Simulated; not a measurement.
## Nb3MoS8: vibrational free energy, entropy and heat capacity

These are results of an electronic-structure code, DFT PBE, scalar-relativistic, plane waves, PAW, not measurements. Plane waves to 420 eV; Γ-centred k mesh 12×12×2; Fermi-Dirac smearing of 0.15 eV. No spin polarisation. Phonons by linear response, acoustic sum rule imposed.

Relaxed structure:
```cif
data_structure
_symmetry_space_group_name_H-M 'P 1'
_symmetry_Int_Tables_number 1
_cell_length_a 3.3108
_cell_length_b 3.3108
_cell_length_c 29.3222
_cell_angle_alpha 90.000
_cell_angle_beta 90.000
_cell_angle_gamma 120.000
_cell_volume 278.35
loop_
_atom_site_label
_atom_site_type_symbol
_atom_site_fract_x
_atom_site_fract_y
_atom_site_fract_z
_atom_site_occupancy
Nb1 Nb 0.66667 0.33333 0.75074 1
Nb2 Nb 0.66667 0.33333 0.24926 1
Nb3 Nb 0.33333 0.66667 0.00000 1
Mo1 Mo 0.33333 0.66667 0.50000 1
S1 S 0.00000 0.00000 0.80439 1
S2 S 0.00000 0.00000 0.30300 1
S3 S 0.00000 0.00000 0.69700 1
S4 S 0.00000 0.00000 0.19561 1
S5 S 0.00000 0.00000 0.05370 1
S6 S 0.00000 0.00000 0.55192 1
S7 S 0.00000 0.00000 0.94630 1
S8 S 0.00000 0.00000 0.44808 1
```

It was reached by relaxing an invented guess, and it needn't be the stable form of this composition. In a metal, frequencies and elastic constants depend on the k mesh and the smearing, soft modes and shear constants most. The q mesh is coarse, so values between its points are rough. No dispersion correction is applied, so modes and constants that involve weak contacts between layers, chains or molecules come out too soft.

Force constants from linear response on a 3×3×1 q mesh, interpolated to a fine mesh.

Phonon density of states, in bins of 10 cm⁻¹:
| bin centre (cm⁻¹) | share of modes (%) |
| --- | --- |
| -5 | 0.1 |
| 5 | 0.2 |
| 15 | 0.4 |
| 25 | 0.5 |
| 35 | 0.7 |
| 45 | 0.8 |
| 55 | 0.9 |
| 65 | 1.1 |
| 75 | 1.3 |
| 85 | 1.6 |
| 95 | 1.9 |
| 105 | 2.6 |
| 115 | 4.0 |
| 125 | 2.9 |
| 135 | 3.5 |
| 145 | 3.1 |
| 155 | 2.3 |
| 165 | 1.4 |
| 175 | 1.0 |
| 185 | 1.0 |
| 195 | 0.9 |
| 205 | 1.2 |
| 215 | 0.9 |
| 225 | 0.9 |
| 235 | 1.1 |
| 245 | 2.1 |
| 255 | 5.2 |
| 265 | 5.7 |
| 275 | 5.0 |
| 285 | 9.0 |
| 295 | 4.6 |
| 305 | 4.5 |
| 315 | 5.6 |
| 325 | 3.3 |
| 335 | 2.2 |
| 345 | 2.2 |
| 355 | 1.0 |
| 365 | 9.1 |
| 375 | 2.5 |
| 385 | 1.1 |
| 395 | 0.2 |
| 405 | 0.1 |
| 415 | 0.1 |
| 425 | 0.1 |
| 435 | 0.0 |

Problem. How much zero-point energy does an atom carry?

Solution. 45.1 meV.

Problem. How large are the vibrational entropy and heat capacity at 300 K?

Solution. S = 3.10 k_B and C_V = 2.64 k_B per atom, 88 % of the Dulong–Petit value.

Problem. Tabulate them against temperature.

Solution.
| T (K) | F_vib (meV/atom) | S (k_B/atom) | C_V (k_B/atom) |
| --- | --- | --- | --- |
| 100 | 42.4 | 0.83 | 1.29 |
| 200 | 29.7 | 2.09 | 2.29 |
| 300 | 7.2 | 3.10 | 2.64 |
| 400 | -23.0 | 3.88 | 2.79 |
| 500 | -59.3 | 4.51 | 2.86 |
| 600 | -100.5 | 5.04 | 2.90 |
| 700 | -145.8 | 5.48 | 2.92 |
| 800 | -194.8 | 5.88 | 2.94 |
| 900 | -247.0 | 6.22 | 2.95 |
| 1000 | -302.0 | 6.53 | 2.96 |

The PBE phonon run behind this needed 61 min (wall time) on 4 threads of Arm Neoverse V1, with a peak memory of 5.2 GiB. Command: `dft run input.yaml --threads 4 --pin off --max-ram 8192MiB --backend cpu --events-out ev --progress --plain --runs-dir out`. The host was shared, and the program was a development build.
